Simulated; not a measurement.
**YGe₂Rh₂, a strained cell with displaced atoms**

```
CELL_PARAMETERS angstrom
-0.01655 4.15794 0.09666
4.14683 -0.01655 0.04785
2.00562 1.95046 -5.10649
ATOMIC_POSITIONS crystal
Y 0.98796 0.01968 0.99706
Ge 0.36673 0.36056 0.24376
Ge 0.64262 0.64860 0.76644
Rh 0.73857 0.23935 0.48674
Rh 0.26563 0.72599 0.51066
```

The numbers come from plane-wave PAW DFT: r2SCAN, spin-orbit coupling, 500 eV, 5×5×4 (shifted by 0.5, 0, 0 steps) k points, cold occupations (width 0.0686 eV). Nothing was relaxed.

The state carries no moments; the state need not be the lowest.

Task: Which atom feels the largest force, and which way?

Result: The largest is on Rh4: 1.84 eV/Å, components (0.80, 1.60, -0.44). It makes 150° with the line to a nearest neighbour, Ge2 at 2.36 Å, pointing away from it.

Task: What does the stress say?

Result: The pressure is -2.5 GPa (compression positive), so with the atoms held at these fractions the cell would first shrink; the forces are large, so a full relaxation may end otherwise. The principal stresses -6.9, -3.4, 2.9 GPa differ, so its shape would change too.

Task: Is there a gap?

Result: It is a metal, with about 2.4 states/eV a cell as the mean within 0.25 eV of the Fermi level, mostly Rh d (45 %), Y d (27 %) and Ge p (21 %).

Origin: a strained cell with displaced atoms, so it need not be a known compound. Caveats: the k mesh is coarse if the cell is a metal; atoms or cell far from equilibrium.

Timing: the run behind this (5 atoms in its input) took 5.3 min of wall time on 2 threads (processor not recorded). The program was a development build.
